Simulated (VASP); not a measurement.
# CsI, dipole of a molecule: which settings are enough?

CsI, molecule in box, 2 atoms in the cell. B3LYP; PAW potentials I, Cs_sv (PBE set). VASP 6.6.1.

Wanted: dipole moment within 0.02 D; HOMO under the vacuum level within 0.05 eV; forces within 0.02 eV/Å.

Starting geometry: molecule relaxed first with PBE.

POSCAR:
```
CsI
1.0
   13.3200000000      0.0000000000      0.0000000000
    0.0000000000     13.3200000000      0.0000000000
    0.0000000000      0.0000000000     13.3200000000
I Cs
1 1
Direct
    0.5000000096      0.4999999917      0.3752910343
    0.4999999904      0.5000000083      0.6247089657
```

The series start from vacuum between images (Å): 10; correction: IDIPOL 4 with LDIPOL; Cutoff ENCUT (eV): 290; SCF threshold EDIFF (eV): 1e-6; ALGO: All; NCORE: 1. Each series keeps the choices made before it, and each single choice may use up half of a tolerance.

## Vacuum between images (Å)

| Vacuum between images (Å) | Dipole moment (D) | HOMO under the vacuum level (eV) | Forces, largest deviation (eV/Å) | SCF iterations | Time (s) |
|---|---|---|---|---|---|
| 6 | 11.696 | 5.139 | 0.013 | 20 | 35 |
| 8 | 11.398 | 5.202 | 0.008 | 20 | 39 |
| 10 | 11.327 | 5.209 | 0.005 | 19 | 61 |
| 15 (reference) | 11.318 | 5.204 | 0.000 | 18 | 131 |

Chosen: 10, the loosest value from which every tighter one stays within half of the tolerance.

## Correction

| Correction | Dipole moment (D) | HOMO under the vacuum level (eV) | Forces, largest deviation (eV/Å) | SCF iterations | Time (s) |
|---|---|---|---|---|---|
| IDIPOL 4 with LDIPOL | 11.327 | 5.209 | 0.000 | 19 | 61 |
| IDIPOL 4 alone | 11.665 | 5.273 | 0.073 | 20 | 57 |
| IDIPOL 4, no DIPOL | no result | no result | no result | 69 | 497 |

Chosen: IDIPOL 4 with LDIPOL; no other choice that stays within half of the tolerance saves 30 % of the time.

## Cutoff ENCUT (eV)

| Cutoff ENCUT (eV) | Dipole moment (D) | HOMO under the vacuum level (eV) | Forces, largest deviation (eV/Å) | SCF iterations | Time (s) |
|---|---|---|---|---|---|
| 220 | 11.325 | 5.209 | 0.001 | 21 | 47 |
| 250 | 11.326 | 5.209 | 0.000 | 22 | 51 |
| 290 | 11.327 | 5.209 | 0.001 | 19 | 61 |
| 400 (reference) | 11.325 | 5.210 | 0.000 | 19 | 74 |

Chosen: 220.

## SCF threshold EDIFF (eV)

| SCF threshold EDIFF (eV) | Dipole moment (D) | HOMO under the vacuum level (eV) | Forces, largest deviation (eV/Å) | SCF iterations | Time (s) |
|---|---|---|---|---|---|
| 0.0001 | 11.324 | 5.208 | 0.000 | 15 | 28 |
| 1e-5 | 11.325 | 5.209 | 0.001 | 17 | 29 |
| 1e-6 | 11.325 | 5.209 | 0.000 | 21 | 47 |
| 1e-7 (reference) | 11.325 | 5.209 | 0.000 | 21 | 38 |

Chosen: 0.0001.

## ALGO

| ALGO | Dipole moment (D) | HOMO under the vacuum level (eV) | Forces, largest deviation (eV/Å) | SCF iterations | Time (s) |
|---|---|---|---|---|---|
| All | 11.324 | 5.208 | 0.000 | 15 | 28 |
| Damped | 11.329 | 5.209 | 0.001 | 18 | 14 |
| Normal | 10.699 | 5.233 | 0.008 | 43 | 33 |

Chosen: Damped, the fastest of those that stay within half of the tolerance.

All of these runs have EDIFF = 0.0001, as chosen above, so part of the differences may be unfinished self-consistency or another electronic state.

## NCORE

| NCORE | Dipole moment (D) | HOMO under the vacuum level (eV) | Forces, largest deviation (eV/Å) | SCF iterations | Time (s) |
|---|---|---|---|---|---|
| 1 | 11.329 | 5.209 | 0.000 | 18 | 14 |
| 2 | 11.325 | 5.209 | 0.001 | 18 | 17 |
| 4 | 11.325 | 5.209 | 0.001 | 18 | 16 |

Chosen: 1.

## All choices together

| Input | Dipole moment (D) | HOMO under the vacuum level (eV) | Forces, largest deviation (eV/Å) | Time (s) |
|---|---|---|---|---|
| program defaults, 6 A between images, energy correction only (naive) | 12.570 | 5.359 | 0.265 | 5.6 |
| chosen settings | 11.329 | 5.209 | 0.004 | 14 |
| reference settings throughout | 11.320 | 5.203 | 0.000 | 246 |

The tolerance is met.

The naive input against the chosen one: PREC left to the program instead of Accurate; ENCUT left to the program instead of 220; EDIFF left to the program instead of 0.0001; ISMEAR left to the program instead of 0; SIGMA left to the program instead of 0.01; LASPH left to the program instead of yes; ALGO All instead of Damped; NELM left to the program instead of 120; LDIPOL left to the program instead of yes.

Values of the reference run: Forces: -2e-6, 3.2e-5, -0.129, 2e-6, -3.2e-5, 0.129 eV/Å.

## The input

INCAR:
```
PREC = Accurate ; ENCUT = 220
EDIFF = 1E-4 ; ISMEAR = 0
SIGMA = 0.01 ; LREAL = F
LASPH = T ; ALGO = Damped
NELM = 120 ; LWAVE = F
LCHARG = F ; GGA = B3
LHFCALC = T ; AEXX = 0.2
AGGAX = 0.72 ; AGGAC = 0.81
ALDAC = 0.19 ; ISYM = 0
PRECFOCK = Fast ; HFRCUT = -1
IDIPOL = 4 ; DIPOL = 0.5 0.5 0.5
LDIPOL = T ; LVHAR = T
TIME = 0.4
```

KPOINTS:
```
Automatic mesh
0
Gamma
  1 1 1
  0 0 0
```

Commands:
```
cat potpaw_PBE.64/I/POTCAR potpaw_PBE.64/Cs_sv/POTCAR > POTCAR
mpirun -np 4 vasp_gam > vasp.out
```

Limits: At EDIFF = 0.0001 the algorithms or programs end up to 31.2 times the tolerance apart, so a tighter threshold is safer.

The chosen input took VASP 6.6.1 14 s on 4 cores (Intel Xeon 6975P-C (Granite Rapids)), a shared host.
